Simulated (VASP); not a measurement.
# ZnBr₂: screened Coulomb integrals of an active space by constrained RPA

ZnBr₂, molecule in box, 3 atoms in the cell. PBE, constrained RPA for the effective Coulomb interaction; PAW potentials Br_GW, Zn_GW (PBE set).

Target states: HOMO-1 to LUMO+1; Empty bands asked for: 150; Cutoff of the response function (eV): 100.

## Input

INCAR.step1:
```
SYSTEM = ZnBr2
  ENCUT = 350
  PREC = Accurate
  ISMEAR = -1
  SIGMA = 0.02
  LASPH = .TRUE.
  EDIFF = 1E-7
  GGA = PE
  ALGO = Normal
  NELM = 150
  LWAVE = .TRUE.
  LCHARG = .FALSE.
```

INCAR.step2, as INCAR.step1 but for:
```
- ALGO = Normal
- NELM = 150
+ ALGO = Exact
+ NELM = 1
+ NBANDS = 163
+ LOPTICS = .TRUE.
```

INCAR.step3:
```
SYSTEM = ZnBr2
  ENCUT = 350
  PREC = Accurate
  ISMEAR = -1
  SIGMA = 0.02
  LASPH = .True.
  GGA = PE
  ALGO = CRPA
  NBANDS = 164
  ENCUTGW = 100
  PRECFOCK = Fast
  LOCALIZED_BASIS = BLOCH
  LWAVE = .False.
  LCHARG = .False.
  NCRPA_BANDS = 12 13 14 15
  NTARGET_STATES = 12 13 14 15
```

KPOINTS:
```
k-points
0
Gamma
  1 1 1
```

POSCAR:
```
ZnBr2
1.0
    7.4600000000      0.0000000000      0.0000000000
    0.0000000000      9.2200000000      0.0000000000
    0.0000000000      0.0000000000      6.9600000000
Br Zn
2 1
Direct
    0.6312734500      0.7016269000      0.6050502800
    0.3687265500      0.2983731000      0.3949497200
    0.4997319000      0.5001627000      0.4998635100
```

Commands (each step's output is kept before the next begins):
```
cat potpaw_PBE.64/Br_GW/POTCAR potpaw_PBE.64/Zn_GW/POTCAR > POTCAR
cp INCAR.step1 INCAR
mpirun -np 4 vasp_std > vasp.out
cp INCAR.step2 INCAR
mpirun -np 4 vasp_std > vasp.out
cp INCAR.step3 INCAR
mpirun -np 4 vasp_std > vasp.out
```

## Result

- Screened Coulomb integral, mean over all pairs of target states (eV): 5.25
- Bare Coulomb integral, mean over all pairs (eV): 6.85
- Screened exchange between different states, mean (eV): 0.21
- Bare exchange between different states, mean (eV): 0.31

Target levels:

| Band | Energy (eV) | Occupation |
|---|---|---|
| 12 | -6.05 | 1.00 |
| 13 | -6.03 | 1.00 |
| 14 | -1.73 | 0.00 |
| 15 | -0.06 | 0.00 |

Screened density-density integrals (eV):

| Band | 12 | 13 | 14 | 15 |
|---|---|---|---|---|
| 12 | 6.08 | 5.56 | 5.06 | 5.00 |
| 13 | 5.56 | 6.10 | 5.07 | 4.85 |
| 14 | 5.06 | 5.07 | 5.12 | 5.04 |
| 15 | 5.00 | 4.85 | 5.04 | 5.51 |

Screened exchange integrals (eV):

| Band | 12 | 13 | 14 | 15 |
|---|---|---|---|---|
| 12 | 6.08 | 0.26 | 0.12 | 0.22 |
| 13 | 0.26 | 6.10 | 0.12 | 0.04 |
| 14 | 0.12 | 0.12 | 5.12 | 0.46 |
| 15 | 0.22 | 0.04 | 0.46 | 5.51 |

Bare density-density integrals (eV):

| Band | 12 | 13 | 14 | 15 |
|---|---|---|---|---|
| 12 | 8.28 | 7.63 | 6.54 | 6.20 |
| 13 | 7.63 | 8.31 | 6.56 | 6.02 |
| 14 | 6.54 | 6.56 | 6.69 | 6.56 |
| 15 | 6.20 | 6.02 | 6.56 | 7.23 |

Limits: another level lies only 0.11 eV from the targets, so small changes of the settings can swap it in; the molecule sits in a small periodic box, whose images bear on all the integrals, and no larger one was tried.

VASP 6.6.1 took 664 s on 4 cores (Intel Xeon 6975P-C (Granite Rapids)), a shared host.
